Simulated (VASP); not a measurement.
# CoSi: DFT+U with U raised in steps, by symmetry

CoSi, Pm-3m (no. 221), 4 atoms in the cell. PBE, DFT+U, U raised in steps; PAW potentials Co, Si (PBE set).

| Symmetry (ISYM) | U at once less U in steps (meV/atom) | Gap with U at once (eV) | Time (s) |
|---|---|---|---|
| 0 | 0.0 | 0.00 | 396 |
| 2 | 0.0 | 0.00 | 71 |

Limits: One magnetic order was run, so the gaps needn't be those of the ground state; other fillings of the same shell may lie lower.

## Input of the first row

INCAR.step1:
```
SYSTEM = CoSi
  ALGO = Normal
  AMIX = 0.2
  AMIX_MAG = 0.8
  BMIX = 1E-4
  BMIX_MAG = 1E-4
  EDIFF = 1E-6
  ENCUT = 520
  GGA = PE
  ISMEAR = 0
  ISPIN = 2
  ISYM = 0
  LASPH = .True.
  LCHARG = .True.
  LDAU = .True.
  LDAUJ = 0 0
  LDAUL = 2 -1
  LDAUPRINT = 1
  LDAUTYPE = 2
  LDAUU = 0 0
  LMAXMIX = 4
  LORBIT = 11
  LREAL = .False.
  LWAVE = .True.
  MAGMOM = 3 3 0 0
  NELM = 200
  PREC = Accurate
  SIGMA = 0.05
```

INCAR.step2, as INCAR.step1 but for:
```
- LDAUU = 0 0
+ ICHARG = 1
+ ISTART = 1
+ LDAUU = 1 0
```

INCAR.step3, as INCAR.step2 but for:
```
- LDAUU = 1 0
+ LDAUU = 2 0
```

INCAR.step4 to INCAR.step7 change the same tag again: LDAUU = 3 0, 4 0, 5 0, 6 0.

INCAR.step8, as INCAR.step7 but for:
```
- ICHARG = 1
- ISTART = 1
- LCHARG = .True.
- LWAVE = .True.
+ LCHARG = .False.
+ LWAVE = .False.
```

KPOINTS:
```
k-points
0
Gamma
  7 7 7
```

POSCAR:
```
CoSi
1.0
    2.7813340000      2.7813340000      0.0000000000
    2.7813340000      0.0000000000      2.7813340000
    2.7813340000      0.0000000000     -2.7813340000
Co Si
2 2
Direct
    0.0000000000      0.0000000000      0.0000000000
    0.0000000000      0.5000000000      0.5000000000
    0.5000000000      0.2500000000      0.7500000000
    0.5000000000      0.7500000000      0.2500000000
```

Commands (each step's output is kept before the next begins):
```
cat potpaw_PBE.64/Co/POTCAR potpaw_PBE.64/Si/POTCAR > POTCAR
cp INCAR.step1 INCAR
mpirun -np 4 vasp_std > vasp.out
cp INCAR.step2 INCAR
mpirun -np 4 vasp_std > vasp.out
cp INCAR.step3 INCAR
mpirun -np 4 vasp_std > vasp.out
cp INCAR.step4 INCAR
mpirun -np 4 vasp_std > vasp.out
cp INCAR.step5 INCAR
mpirun -np 4 vasp_std > vasp.out
cp INCAR.step6 INCAR
mpirun -np 4 vasp_std > vasp.out
cp INCAR.step7 INCAR
mpirun -np 4 vasp_std > vasp.out
rm WAVECAR CHGCAR CHG
cp INCAR.step8 INCAR
mpirun -np 4 vasp_std > vasp.out
```

Changes of the last row against the first:
```
(all steps)
- ISYM = 0
+ ISYM = 2
```

VASP 6.6.1 took 396 s on 4 cores (Intel Xeon 6975P-C (Granite Rapids)), a shared host.
